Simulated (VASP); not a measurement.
CoP: relaxation of cell and atoms with r2SCAN

Crystal: CoP.

```xyz
2
Lattice="2.7391 0.0000 0.0000 0.0000 2.7391 0.0000 0.0000 0.0000 2.9604" Properties=species:S:1:pos:R:3 pbc="T T T"
Co    0.0000    0.0000    0.0000
P     1.3696    1.3696    1.4802
```

The cell was built by a generator and needn't be a form met in nature.

```
Program                : VASP 6.6.1
Task                   : relaxation of cell and atoms
Functional             : r2SCAN
Potentials or basis    : VASP PAW PBE potentials, release 64 (Co, P)
Cutoff                 : 600 eV
k mesh                 : 10 × 10 × 9
Occupations            : gaussian, width 0.05 eV
Spin                   : collinear spin, ferromagnetic start
Starting moments       : [2.0, 0.0] μB
Further INCAR settings : ALGO = Normal; EDIFF = 1e-07; IBRION = 2; EDIFFG = -0.005; NSW = 40; ISIF = 3
```

```
Relaxed volume                                        : 11.02 Å³/atom
Relaxed cell                                          : a = 2.690 Å, b = 2.690 Å, c = 3.045 Å, α = 90.00°, β = 90.00°, γ = 90.00°
Space group after relaxing (to 0.05 Å)                : P4/mmm (No. 123)
Energy gained by relaxing                             : 5.9 meV/atom
Ionic steps                                           : 9
Pressure after relaxing                               : 0.0 GPa
Band gap on the k mesh                                : none (metal or under the smearing width)
Net moment                                            : 0.90 μB per cell
Site moments                                          : Co +0.93; P +0.04 μB
Valence electrons inside the program's atomic spheres : Co 8.46; P 2.40
```

Stress tensor (GPa, compression positive):
```
-0.07  0.00  0.00
 0.00 -0.07  0.00
 0.00  0.00  0.01
```

Step by step:
```tsv
step	energy change (eV)	largest force (eV/Å)	pressure (GPa)	volume (Å³)
1	0.0000	0.0000	0.61	22.21
2	-0.0043	0.0000	-0.96	22.35
3	-0.0058	0.0000	-2.32	22.46
4	-0.0088	0.0000	-2.11	22.35
5	-0.0104	0.0000	-0.23	22.00
6	-0.0113	0.0000	-0.92	22.13
7	-0.0117	0.0000	-0.30	22.06
8	-0.0117	0.0000	-0.07	22.03
9	-0.0117	0.0000	-0.04	22.03
```

Final structure:
```
CELL_PARAMETERS angstrom
2.68971 0.00000 0.00000
0.00000 2.68971 0.00000
0.00000 0.00000 3.04520
ATOMIC_POSITIONS crystal
Co 0.00000 0.00000 0.00000
P 0.50000 0.50000 0.50000
```

Levels at points of the mesh, in eV from the Fermi level:
Spin up:
```tsv
k point	band 5	band 6	band 7	band 8	band 9	band 10
(0.00, 0.00, 0.00)	-2.05	-1.86	-1.62	1.82	1.82	5.77
(0.50, 0.00, 0.00)	-2.94	-1.85	-1.14	3.93	5.77	6.04
(0.50, 0.50, 0.00)	-3.15	-3.15	-1.60	-0.58	2.29	2.82
```
Spin down:
```csv
k point,band 5,band 6,band 7,band 8,band 9,band 10
"(0.00, 0.00, 0.00)",-0.95,-0.92,-0.92,1.89,1.89,6.31
"(0.50, 0.00, 0.00)",-2.35,-0.68,0.78,4.47,6.04,6.11
"(0.50, 0.50, 0.00)",-2.22,-2.22,0.04,0.74,2.83,3.06
```

Run time: 11 min on 1 thread of Intel(R) Xeon(R) 6975P-C (Granite Rapids) (shared host), peak memory 0.19 GiB.

Caveat: the PAW data sets were made with another functional, which shifts forces and pressure a little; a cell with one magnetic atom can't hold antiferromagnetic order, which such compounds often take.
